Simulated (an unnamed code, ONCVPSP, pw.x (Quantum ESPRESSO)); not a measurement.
What a changed setting does to a pw.x run (fcc Si)

Potential: optimised norm-conserving Vanderbilt (ONCV), ONCVPSP 4.0.1, PBEsol; core [Ne], reference 3s2 3p2; waves: 3s: rc 2.20 bohr, ncon 4, nbas 9, qcut 4.1 1/bohr, 2 projectors, debl 3.5 Ha; 3p: rc 1.86 bohr, ncon 4, nbas 8, qcut 4.6 1/bohr, 2 projectors, debl 2.4 Ha; d scattering state at 0.02 Ha: rc 2.10 bohr, ncon 4, nbas 8, qcut 5.1 1/bohr, 2 projectors, debl 1.4 Ha; local part: polynomial inside 1.62 bohr (lpopt 4, dvloc0 0 Ha); core correction: Teter function, fcfact 2.75, rcfact 1.15.

The reference run (k-mesh 15³, cutoffs 50/200 Ry, Fermi–Dirac 0.01 Ry, mixing_beta 0.4, conv_thr 1e-9, no spin) gives 0.56 GPa at 14.001 Å³/atom, where all-electron LAPW gives 0.43 GPa. This run, with its own iteration cap, changes mixing_beta to 1.3, a wrong or extreme entry chosen on purpose.

```
&control
  calculation='scf', prefix='x', pseudo_dir='./', outdir='./tmp', tstress=.true., disk_io='none'
/
&system
  ibrav=0, nat=1, ntyp=1, ecutwfc=50, ecutrho=200, nbnd=9,
  occupations='smearing', smearing='fd', degauss=0.01
/
&electrons
  conv_thr=1e-09, mixing_beta=1.3, electron_maxstep=70
/
ATOMIC_SPECIES
Si 1.0 Si.UPF
CELL_PARAMETERS angstrom
  0.00000000 1.91297673 1.91297673
  1.91297673 0.00000000 1.91297673
  1.91297673 1.91297673 0.00000000
ATOMIC_POSITIONS crystal
Si 0.0000 0.0000 0.0000
K_POINTS automatic
15 15 15 0 0 0
```

```bash
pw.x < Si.scf.in > Si.scf.out
```

Task: How does the run end?

Result: It converges in 5 iterations; the free energy moves by +0.0 meV/atom and the pressure by +0.00 GPa. The result is that of the reference run.

```
Message from routine setup:
     using ibrav=0 with symmetry is DISCOURAGED, use correct ibrav instead
     lattice parameter (alat)  =       5.1124  a.u.
     unit-cell volume          =      94.4834 (a.u.)^3
     number of electrons       =         4.00
     number of Kohn-Sham states=            9
     kinetic-energy cutoff     =      50.0000  Ry
     charge density cutoff     =     200.0000  Ry
     scf convergence threshold =      1.0E-09
     Exchange-correlation= PBESOL
     number of k points=   120  Fermi-Dirac smearing, width (Ry)=  0.0100
     iteration #  1     ecut=    50.00 Ry     beta= 1.30
     total energy              =      -8.10820401 Ry
     estimated scf accuracy    <       0.00426803 Ry
     iteration #  2     ecut=    50.00 Ry     beta= 1.30
     total energy              =      -8.10822599 Ry
     estimated scf accuracy    <       0.00097212 Ry
     iteration #  3     ecut=    50.00 Ry     beta= 1.30
     total energy              =      -8.10828666 Ry
     estimated scf accuracy    <       0.00000130 Ry
     iteration #  4     ecut=    50.00 Ry     beta= 1.30
     total energy              =      -8.10828739 Ry
     estimated scf accuracy    <          2.4E-09 Ry
     iteration #  5     ecut=    50.00 Ry     beta= 1.30
     the Fermi energy is    11.1109 ev
!    total energy              =      -8.10828740 Ry
     estimated scf accuracy    <          1.0E-11 Ry
     smearing contrib. (-TS)   =      -0.00196962 Ry
     The total energy is F=E-TS. E is the sum of the following terms:
     one-electron contribution =       4.76765956 Ry
     hartree contribution      =       0.02674744 Ry
     xc contribution           =      -2.75442451 Ry
     ewald contribution        =     -10.14630027 Ry
     convergence has been achieved in   5 iterations
          total   stress  (Ry/bohr**3)                   (kbar)     P=        5.62
     Message from routine punch:
     Nothing written, as per user request (disk_io='none')
```

The run took about 6.3 s on one core of a shared host (Intel(R) Xeon(R) Platinum 8488C, 192 threads, 744 GiB, load 109).

The version of Quantum ESPRESSO was 7.5.
